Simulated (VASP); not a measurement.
The system is RhO2.

```xyz
3
Lattice="0.0000 2.3968 2.3968 2.3968 0.0000 2.3968 2.3968 2.3968 0.0000" Properties=species:S:1:pos:R:3 pbc="T T T"
Rh    0.0000    0.0000    0.0000
O     1.1984    1.1984    1.1984
O     3.5951    3.5951    3.5951
```

The cell comes from a database or a generator and needn't be the stable form of this composition.

* Program: VASP 6.6.1
* Task: relaxation of cell and atoms
* Functional: PBE
* Potentials or basis: VASP PAW PBE potentials, release 64 (Rh_pv, O_s)
* Cutoff: 900 eV
* k mesh: 10 × 10 × 10
* Occupations: fermi-dirac, width 0.05 eV
* Spin: no spin polarisation

At the start: pressure 22.2 GPa; volume 9.18 Å³/atom.

Where does the relaxation end?

Over 3 steps the energy falls by 45.4 meV/atom and the volume is 9.90 Å³/atom (+7.9 %); space group Fm-3m (No. 225, to 0.05 Å).

Step by step:
```
step  energy change (eV)  largest force (eV/Å)  pressure (GPa)  volume (Å³)
   1              0.0000                0.0000           22.17        27.54
   2              0.0932                0.0000          -20.40        32.91
   3             -0.1362                0.0000           -0.26        29.71
```

Final structure:
```cif
data_structure
_symmetry_space_group_name_H-M 'P 1'
_symmetry_Int_Tables_number 1
_cell_length_a 3.4764
_cell_length_b 3.4764
_cell_length_c 3.4764
_cell_angle_alpha 60.000
_cell_angle_beta 60.000
_cell_angle_gamma 60.000
_cell_volume 29.71
loop_
_atom_site_label
_atom_site_type_symbol
_atom_site_fract_x
_atom_site_fract_y
_atom_site_fract_z
_atom_site_occupancy
Rh1 Rh 0.00000 0.00000 0.00000 1
O1 O 0.25000 0.25000 0.25000 1
O2 O 0.75000 0.75000 0.75000 1
```

Caveat: an odd number of electrons without spin polarisation forces a metal; a magnetic or distorted state may lie lower.

Cost: the PBE cell relaxation behind this (3 atoms in its input) took 92 s (wall time) on one MPI rank of AMD EPYC 9R45 (Zen 5). Command: `mpirun -np 1 vasp_std > vasp.out`. The host was shared, so the time is rough.
